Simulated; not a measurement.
input.yaml

```yaml
crystal:
  lattice:
    - [2.960677201, 0.0, 0.0]
    - [0.0, 2.960677201, 0.0]
    - [0.0, 0.0, 2.9622242375]
  atoms:
    - { symbol: Cr, position: [0.0, 0.0, 0.0], spin: 2.515, spin_axis: [0, 0, 1] }
    - { symbol: Cr, position: [0.5, 0.5, 0.5], spin: -2.515, spin_axis: [0, 0, 1] }
hamiltonian:
  xc: r2scan
  pseudopotentials:
    kind: paw_fr
    paw:
      Cr: "pseudopotentials/Cr.paw"
basis:
  ecutwfc: 500
  fft_grid_basis: typed
kpoints:
  mp_grid: { grid: [11, 11, 11], shift: [0, 0, 0] }
magnetization:
  noncollinear: true
  spin_orbit: true
scf:
  occupations: { method: fermi_dirac, width: 0.05 }
output:
  write_density: true
  write_potential: true
  elf: true
  volumetric_format: npy
```

Terminal output

```
Engine: dft, x86_64-unknown-linux-gnu
Pseudopotentials: kind: paw_fr
Pseudopotential: Cr, paw_fr, valence charge 14, recommended cutoff 500 eV (meta_gga) 
Functional definition: r2SCAN
  parameter k0 = 0.174
  parameter k1 = 0.065
  parameter a1 = 4.9479
  exchange = r2scan_x(k0 = k0, k1 = k1, a1 = a1)
  correlation = r2scan_c
Crystal: 2 atoms, lattice volume = 25.966 Å³
Basis set: ecut = 500 eV, 691 PW (Γ), exchange–correlation on 96×96×96 points (64 copies of the dense FFT grid, shifted against one another)
Bands: 36, of which v1, the nominal top of the filled ones, is band 28 counted from 1 (27 counted from 0)
Symmetry: 16 space group operations + 16 with time reversal
Magnetic group: BNS 128.410 (UNI 1070), of the structure as read, at distance tolerance 3.0e-5 Å
k-points: 126 of 1331
Projection manifold: j_resolved (fully-relativistic pseudo-atomic orbitals)
Non-local potential: Cr, projectors of the file, l = 0: 3, l = 1: 4, l = 2: 6, l = 3: 2
PAW form: soft (Blöchl's): semilocal exchange-correlation on the pseudo side does not see the compensation charge
PAW frozen core: Cr, regenerated for the run's functional (the file was generated under x = pbe(κ = 0.804, μ = 0.2195149727645171), c = pbe(β = 0.06672455060314922))
PAW one-centre angular grid: Cr, 590 points (default); XC on 224 Gauss nodes
Initial density: superposition of atomic densities (chi_scale 0.1, normalization cell)
Starting moments: Σ|m| = 5.03 μB on 2 of 2 sites
Initial wavefunctions: pseudopotential atomic-orbital guess
Functional: x = r2scan, c = r2scan; τ floored in thin density (d = 2e-4 eV/Å³)
SCF iter   1: F=—  HF=-6765.210501 eV  |F-HF|=—  |Δ(HF+E_count)|=         —  Δρ=2.14e-1  dr2=1.00e1  dr2_τ=7.89e-2  dr2_m=1.45e0  ethr=3.10e-3  |M|=9.34e-17 ∫|m|=3.78e0 μB  |m|>n=0.0e0 m-floor=0.0e0 τ_xc=0.0e0  β_m=1.00  ⟨swp⟩=6.3  Hψ=20939  notcnv=0
SCF iter   2: F=—  HF=-6763.343868 eV  |F-HF|=—  |Δ(HF+E_count)|=    1.87e0  Δρ=8.02e-2  dr2=3.47e-1  dr2_τ=2.91e-2  dr2_m=3.83e-1  ethr=3.10e-3  |M|=4.40e-16 ∫|m|=4.58e0 μB  |m|>n=0.0e0 m-floor=0.0e0 τ_xc=4.9e-3  β_m=1.00  ⟨swp⟩=3.0  Hψ=10745  notcnv=0  defer=243  κ⁻¹=1.0e0(r=1)
SCF iter   3: F=—  HF=-6763.331033 eV  |F-HF|=—  |Δ(HF+E_count)|=   1.28e-2  Δρ=3.08e-2  dr2=6.74e-2  dr2_τ=5.24e-3  dr2_m=5.63e-2  ethr=1.24e-3  |M|=1.30e-16 ∫|m|=4.94e0 μB  |m|>n=0.0e0 m-floor=0.0e0 τ_xc=5.3e-3  β_m=1.00  ⟨swp⟩=3.2  Hψ=9377  notcnv=0  defer=147  κ⁻¹=1.7e-3(r=2)
SCF iter   4: F=—  HF=-6763.328406 eV  |F-HF|=—  |Δ(HF+E_count)|=   2.63e-3  Δρ=1.09e-2  dr2=3.56e-4  dr2_τ=3.56e-4  dr2_m=7.04e-3  ethr=2.41e-4  |M|=9.04e-16 ∫|m|=5.09e0 μB  |m|>n=0.0e0 m-floor=0.0e0 τ_xc=5.2e-3  β_m=0.30  ⟨swp⟩=2.7  Hψ=8744  notcnv=0  defer=147
Mixer restart at iter 4: flushing history
spin-set hold released at iteration 4 (site moments contracting): the magnetisation degrees of freedom join the quasi-Newton model from the next iteration; the mixer history was flushed
SCF iter   5: F=—  HF=-6763.372168 eV  |F-HF|=—  |Δ(HF+E_count)|=   4.38e-2  Δρ=1.16e-2  dr2=4.93e-4  dr2_τ=1.29e-4  dr2_m=8.02e-3  ethr=1.27e-6  |M|=5.34e-17 ∫|m|=5.14e0 μB  |m|>n=0.0e0 m-floor=0.0e0 τ_xc=4.7e-3  β_m=0.30  ⟨swp⟩=2.5  Hψ=8598  notcnv=0  defer=147  κ⁻¹=1.0e0(r=1)
SCF iter   6: F=—  HF=-6763.348212 eV  |F-HF|=—  |Δ(HF+E_count)|=   2.40e-2  Δρ=1.18e-2  dr2=6.62e-4  dr2_τ=1.33e-4  dr2_m=8.31e-3  ethr=1.27e-6  |M|=2.54e-16 ∫|m|=5.10e0 μB  |m|>n=0.0e0 m-floor=0.0e0 τ_xc=4.9e-3  β_m=0.30  ⟨swp⟩=2.0  Hψ=7951  notcnv=0  defer=147  κ⁻¹=7.0e-2(r=2)
SCF iter   7: F=—  HF=-6763.422227 eV  |F-HF|=—  |Δ(HF+E_count)|=   7.40e-2  Δρ=6.28e-3  dr2=4.48e-5  dr2_τ=4.86e-5  dr2_m=2.35e-3  ethr=1.27e-6  |M|=8.68e-17 ∫|m|=5.36e0 μB  |m|>n=0.0e0 m-floor=0.0e0 τ_xc=3.6e-3  β_m=0.30  ⟨swp⟩=3.9  Hψ=11402  notcnv=0  defer=142  κ⁻¹=2.4e-3(r=3)
SCF iter   8: F=—  HF=-6763.427405 eV  |F-HF|=—  |Δ(HF+E_count)|=   5.18e-3  Δρ=2.66e-3  dr2=2.16e-5  dr2_τ=1.23e-5  dr2_m=4.20e-4  ethr=1.60e-7  |M|=8.01e-17 ∫|m|=5.40e0 μB  |m|>n=0.0e0 m-floor=0.0e0 τ_xc=4.0e-3  β_m=0.30  ⟨swp⟩=2.7  Hψ=9239  notcnv=0  defer=100  κ⁻¹=3.5e-4(r=4)
SCF iter   9: F=—  HF=-6763.427033 eV  |F-HF|=—  |Δ(HF+E_count)|=   3.73e-4  Δρ=6.42e-4  dr2=1.40e-5  dr2_τ=2.85e-6  dr2_m=2.45e-5  ethr=7.73e-8  |M|=1.90e-16 ∫|m|=5.45e0 μB  |m|>n=0.0e0 m-floor=0.0e0 τ_xc=4.0e-3  β_m=0.30  ⟨swp⟩=3.0  Hψ=9383  notcnv=0  defer=100  κ⁻¹=2.0e-4(r=5)
SCF iter  10: F=—  HF=-6763.427904 eV  |F-HF|=—  |Δ(HF+E_count)|=   8.71e-4  Δρ=4.18e-4  dr2=1.35e-6  dr2_τ=4.83e-7  dr2_m=1.04e-5  ethr=5.01e-8  |M|=1.14e-15 ∫|m|=5.44e0 μB  |m|>n=0.0e0 m-floor=0.0e0 τ_xc=4.0e-3  β_m=0.30  ⟨swp⟩=2.9  Hψ=8460  notcnv=0  defer=100  κ⁻¹=1.3e-4(r=6)
SCF iter  11: F=—  HF=-6763.427990 eV  |F-HF|=—  |Δ(HF+E_count)|=   8.58e-5  Δρ=1.09e-4  dr2=8.50e-8  dr2_τ=5.41e-8  dr2_m=7.09e-7  ethr=3.57e-10  |M|=5.00e-17 ∫|m|=5.44e0 μB  |m|>n=0.0e0 m-floor=0.0e0 τ_xc=4.0e-3  β_m=0.30  ⟨swp⟩=4.0  Hψ=18096  notcnv=0  κ⁻¹=2.4e-5(r=7)
SCF iter  12: F=—  HF=-6763.427990 eV  |F-HF|=—  |Δ(HF+E_count)|=   5.07e-7  Δρ=9.26e-5  dr2=8.08e-9  dr2_τ=1.74e-8  dr2_m=5.10e-7  ethr=3.03e-10  |M|=7.67e-16 ∫|m|=5.44e0 μB  |m|>n=0.0e0 m-floor=0.0e0 τ_xc=4.0e-3  β_m=0.30  ⟨swp⟩=4.0  Hψ=14008  notcnv=0  κ⁻¹=3.8e-6(r=8)
SCF iter  13: F=-6763.427991 eV  HF=-6763.427991 eV  |F-HF|=7.53e-8  |Δ(HF+E_count)|=   1.12e-6  Δρ=1.26e-5  dr2=1.48e-9  dr2_τ=4.28e-10  dr2_m=9.42e-9  ethr=2.89e-11  |M|=4.84e-16 ∫|m|=5.44e0 μB  |m|>n=0.0e0 m-floor=0.0e0 τ_xc=4.0e-3  ⟨swp⟩=4.0  Hψ=15326  notcnv=0
SCF 1 converged in 13 iterations: F = -6763.427991 eV  dr2 = 1.48e-9
SCF converged after 13 iterations
Stability not checked: this state was not tested for a lower state beside it, because the mixer in use, unlike msr1, does not test its closes by its own steps (another_mixer; see scf.mixing.algorithm and scf.lower_state_search)
Magnetization: |M| = 0.0000 μB,  M = (-0.0000, +0.0000, +0.0000) μB
Absolute magnetization: 5.4437 μB (∫|m|, with the PAW one-centre terms)
  site 0: m = (+0.0000, -0.0000, +2.5209) μB, |m| = 2.5209 μB  (R = 1.06 Å)
  site 1: m = (-0.0000, +0.0000, -2.5209) μB, |m| = 2.5209 μB  (R = 1.06 Å)
Free energy (F): -6763.427991 eV
Harris-Foulkes:  -6763.427991 eV  (|F-HF|=7.53e-8)
Internal energy: -6763.426555 eV  (E = F + TS)
E sigma→0 (E₀):  -6763.427273 eV
Entropy (-TS):   -0.001436 eV (-0.718 meV/atom)
Fermi energy:    17.262162 eV
--- Per-component energies (eV) ---
  E_band       = -381.095842
  E_kinetic    = 683.979425
  E_local      = -2563.952786  (includes V_loc(G=0)·N_el)
  E_nonlocal   = 161.766801
  E_hartree    = 1104.703840
  E_xc         = -274.461449
  E_vxc        = -399.268306  (∫ρ·V_xc dr)
  E_paw        = -2406.343290  (= ΣΔE_a)
  E_vpaw       = -498.367842  (= ΣTr[D̂ρ^β])
  E_aug_tail   = 0.000392  (compensation charges beyond the density's cutoff)
  E_vtau       = 25.338550  (kinetic-family band-sum trace: ∫τ·v_τ [+ j·A + Jᵃ·Aᵃ] dr)
  E_ewald      = -3468.575094
  E_core_change = -0.544395  (= ΣΔE_core)
  E_smearing   = -0.001436  (= −TS)
  E_closure    = 0.000000  (closes the sum)
  Σ components = -6763.427991   (vs F -6763.427991, Δ=0.00e0)
--- Band table (eV; the first three rows and the last of 126) ---
  k-point 0: bands = ["-58.7521", "-58.7521", "-55.3642", "-55.3642", "-29.2723", "-29.2723", "-28.9233", "-28.9233", "-28.5169", "-28.5169", "-25.7089", "-25.7089", "-25.3518", "-25.3518", "-25.0845", "-25.0845", "8.9390", "8.9390", "13.1778", "13.1778", "13.1789", "13.1789", "15.7325", "15.7325", "15.7450", "15.7450", "15.7788", "15.7788", "18.9171", "18.9171", "18.9208", "18.9208", "20.4286", "20.4286", "20.4364", "20.4364"]
  k-point 1: bands = ["-58.7510", "-58.7510", "-55.3638", "-55.3638", "-29.2703", "-29.2703", "-28.9317", "-28.9317", "-28.5149", "-28.5149", "-25.7089", "-25.7089", "-25.3638", "-25.3638", "-25.0852", "-25.0852", "9.1113", "9.1113", "13.2574", "13.2574", "13.2589", "13.2589", "15.7008", "15.7008", "15.7343", "15.7343", "15.7924", "15.7924", "18.8108", "18.8108", "18.9545", "18.9545", "20.2151", "20.2151", "20.2561", "20.2561"]
  k-point 2: bands = ["-58.7481", "-58.7481", "-55.3626", "-55.3626", "-29.2646", "-29.2646", "-28.9545", "-28.9545", "-28.5097", "-28.5097", "-25.7087", "-25.7087", "-25.3963", "-25.3963", "-25.0871", "-25.0871", "9.6133", "9.6133", "13.4610", "13.4610", "13.4903", "13.4903", "15.6176", "15.6176", "15.6549", "15.6549", "15.8845", "15.8845", "18.5076", "18.5076", "19.0298", "19.0298", "19.7225", "19.7225", "19.7671", "19.7671"]
  k-point 125: bands = ["-58.7184", "-58.7184", "-55.3380", "-55.3380", "-29.3406", "-29.3406", "-29.0122", "-29.0122", "-28.5980", "-28.5980", "-25.8047", "-25.8047", "-25.4805", "-25.4805", "-25.2031", "-25.2031", "13.8423", "13.8423", "13.9084", "13.9084", "13.9109", "13.9109", "15.8283", "15.8283", "15.8548", "15.8548", "15.8708", "15.8708", "17.6591", "17.6591", "17.6799", "17.6799", "20.3835", "20.3835", "20.3945", "20.3945"]
```

Launched by

```sh
dft run input.yaml --threads 1 --pin off --max-ram 3584MiB --backend cpu --events-out ev --progress --plain --runs-dir out
```

On 1 thread of Intel(R) Xeon(R) Platinum 8259CL CPU @ 2.50GHz (Skylake/Cascade Lake) (shared host) this took about 140 s of wall time and 140 s of CPU time.
